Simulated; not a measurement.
Input

```yaml
crystal:
  lattice:
    - [3.6018827887, 0.0, 0.0]
    - [-1.8009413943, 3.1193219964, 0.0]
    - [0.0, 0.0, 11.5531338648]
  atoms:
    - { symbol: "Y", position: [1.0, 1.0, 0.0], spin: 1.0 }
    - { symbol: "Y", position: [1.0, 0.0, 0.5], spin: 1.0 }
    - { symbol: "Y", position: [0.3333333333, 0.6666666667, 0.25], spin: 1.0 }
    - { symbol: "Y", position: [0.6666666667, 0.3333333333, 0.75], spin: 1.0 }
hamiltonian:
  xc: pbe
  pseudopotentials:
    kind: paw
    paw:
      "Y": "pseudopotentials/Y.paw"
basis:
  ecutwfc: 420
  fft_grid_basis: typed
kpoints:
  mp_grid: { grid: [13, 13, 4], shift: [0, 0, 0] }
magnetization:
  spin_polarized: true
scf:
  occupations: { method: fermi_dirac, width: 0.05 }
output:
  write_density: true
  write_potential: true
  elf: true
  volumetric_format: npy
```

Terminal output

```
Engine: dft, x86_64-unknown-linux-gnu
Pseudopotentials: kind: paw
Pseudopotential: Y, paw, valence charge 11, recommended cutoff 420 eV (normal) 
Functional definition: PBE
  parameter kappa = 0.804
  parameter beta = 0.06672455060314922
  exchange = pbe_x(kappa = kappa, mu = beta*pi^2/3)
  correlation = pbe_c(beta = beta)
Crystal: 4 atoms, lattice volume = 129.804 Å³
Basis set: ecut = 420 eV, 2487 PW (Γ)
Bands: 29, of which v1, the nominal top of the filled ones, is band 22 counted from 1 (21 counted from 0)
Symmetry: 24 space group operations
Space group: P63/mmc (ITA 194), of the structure as read, at distance tolerance 5.1e-5 Å
Magnetic group: BNS 194.263 (UNI 1493), of the structure as read, at distance tolerance 5.1e-5 Å
k-points: 63 of 676
Non-local potential: Y, projectors of the file, l = 0: 3, l = 1: 2, l = 2: 2, l = 3: 1
PAW form: soft (Blöchl's): semilocal exchange-correlation on the pseudo side does not see the compensation charge
PAW one-centre angular grid: Y, 590 points (default); XC on 64 Gauss nodes
Initial density: superposition of atomic densities (chi_scale 0.1, normalization cell)
Starting moments: Σ|m| = 4 μB on 4 of 4 sites
Initial wavefunctions: pseudopotential atomic-orbital guess
Functional: x = pbe(κ = 0.804, μ = 0.2195149727645171), c = pbe(β = 0.06672455060314922)
iter 1 solved again at ethr=7.68e-4 eV; its pass at ethr=3.10e-3 eV (dr2=3.38e-1 eV) is discarded
SCF iter   1: F=—  HF=-15394.699826 eV  |F-HF|=—  |Δ(HF+E_count)|=         —  Δρ=1.83e-2 (↑1.83e-2 ↓1.15e-2)  dr2=3.38e-1  dr2_m=2.27e-1  M=1.495 μB ∫|m|=1.495 μB  β_m=0.30  ethr=7.68e-4  ⟨swp⟩=1.0  Hψ=19133  notcnv=0
Mixer restart at iter 1: flushing history
spin=Collinear: Kerker preconditioning applied to the charge; magnetization (m = ρ↑ − ρ↓) channel mixes plain (no charge-response kernel on spin).
SCF iter   2: F=—  HF=-15394.657282 eV  |F-HF|=—  |Δ(HF+E_count)|=   4.25e-2  Δρ=1.37e-2 (↑1.37e-2 ↓8.64e-3)  dr2=2.08e-1  dr2_m=1.26e-1  M=1.317 μB ∫|m|=1.317 μB  β_m=0.65  ethr=7.67e-4  ⟨swp⟩=1.0  Hψ=3654  notcnv=0
SCF iter   3: F=—  HF=-15394.651558 eV  |F-HF|=—  |Δ(HF+E_count)|=   5.72e-3  Δρ=1.41e-3 (↑1.29e-3 ↓1.41e-3)  dr2=3.71e-3  dr2_m=1.30e-3  M=0.604 μB ∫|m|=0.605 μB  β_m=0.82  ethr=4.72e-4  ⟨swp⟩=2.0  Hψ=6275  notcnv=0
SCF iter   4: F=—  HF=-15394.660630 eV  |F-HF|=—  |Δ(HF+E_count)|=   9.07e-3  Δρ=6.38e-4 (↑6.13e-4 ↓6.38e-4)  dr2=9.47e-5  dr2_m=4.47e-4  M=0.358 μB ∫|m|=0.363 μB  β_m=0.91  ethr=8.44e-6  ⟨swp⟩=2.6  Hψ=5835  notcnv=0
...
SCF converged after 13 iterations
Magnetization: -0.0000 μB (22.0000 up, 22.0000 down)
Absolute magnetization: 0.0000 μB (∫|ρ↑−ρ↓|, with the PAW one-centre terms)
Spin contamination: 0.0000 ħ² per cell (⟨S²⟩ above its minimum at these occupations)
Per-site moments (μB) at R_I (Å): [(-1.6924329430114799e-6, 1.4681002641213354), (-1.6924329430607323e-6, 1.468100264121335), (-5.737992448580641e-7, 1.4681002641213354), (-5.737992448777988e-7, 1.468100264121335)]
Free energy (F): -15394.665888 eV
Harris-Foulkes:  -15394.665888 eV  (|F-HF|=3.64e-12)
Internal energy: -15394.611141 eV  (E = F + TS)
E sigma→0 (E₀):  -15394.638515 eV
Entropy (-TS):   -0.054746 eV (-13.687 meV/atom)
Fermi energy:    9.503692 eV
--- Per-component energies (eV) ---
  E_band       = -479.737810
  E_kinetic    = 1218.738119
  E_local      = -2439.385021  (includes V_loc(G=0)·N_el)
  E_nonlocal   = 200.838268
  E_hartree    = 773.759161
  E_xc         = -691.801385
  E_vxc        = -794.248958  (∫ρ·V_xc dr)
  E_paw        = -11301.509036  (= ΣΔE_a)
  E_vpaw       = -213.198528  (= ΣTr[D̂ρ^β])
  E_aug_tail   = 0.000014  (compensation charges beyond the density's cutoff)
  E_ewald      = -3155.251261
  E_smearing   = -0.054746  (= −TS)
  E_closure    = 0.000000  (closes the sum)
  Σ components = -15394.665888   (vs F -15394.665888, Δ=0.00e0)
--- Band table (eV; the first three rows and the last of 126) ---
  k-point 0 ↑: bands = ["-33.1283", "-33.0972", "-33.0876", "-33.0561", "-13.4214", "-13.1437", "-13.1201", "-12.9234", "-12.9234", "-12.8828", "-12.8828", "-12.8815", "-12.8815", "-12.8405", "-12.8405", "-12.8255", "4.8052", "6.1955", "6.2076", "7.5854", "10.2513", "10.2980", "10.3555", "11.1193", "11.1193", "11.1738", "11.1738", "11.4215", "11.5538"]
  k-point 1 ↑: bands = ["-33.1256", "-33.1068", "-33.0779", "-33.0589", "-13.3999", "-13.2451", "-13.0163", "-12.9203", "-12.9203", "-12.8980", "-12.8980", "-12.8663", "-12.8663", "-12.8494", "-12.8437", "-12.8437", "4.9053", "5.6462", "6.7723", "7.5056", "10.1044", "10.1744", "10.6651", "11.1579", "11.1579", "11.2128", "11.2128", "11.3119", "11.4879"]
  k-point 2 ↑: bands = ["-33.1180", "-33.1180", "-33.0666", "-33.0666", "-13.3384", "-13.3384", "-12.9170", "-12.9170", "-12.9114", "-12.9114", "-12.9114", "-12.9114", "-12.8528", "-12.8528", "-12.8528", "-12.8528", "5.1957", "5.1957", "7.2373", "7.2373", "10.0655", "10.0655", "11.0268", "11.0268", "11.2401", "11.2401", "11.2401", "11.2401", "11.4486"]
  k-point 62 ↓: bands = ["-33.0521", "-33.0521", "-33.0413", "-33.0413", "-13.2848", "-13.2848", "-13.2550", "-13.2550", "-13.1656", "-13.1656", "-13.1323", "-13.1323", "-12.9904", "-12.9904", "-12.9588", "-12.9588", "8.7456", "8.7456", "8.8278", "8.8278", "9.1565", "9.1565", "9.1700", "9.1700", "10.1829", "10.1829", "10.2476", "10.2476", "11.9885"]
```

Cost: a run of the calculation behind this (4 atoms in its input) took 16 s of wall time on 2 threads of Arm Neoverse V2, with a peak memory of 0.57 GiB. Command: `dft run input.yaml --threads 2 --pin off --max-ram 6144MiB --backend cpu --events-out ev --progress --plain --runs-dir out`. The host was shared with other jobs. The program was a development build.
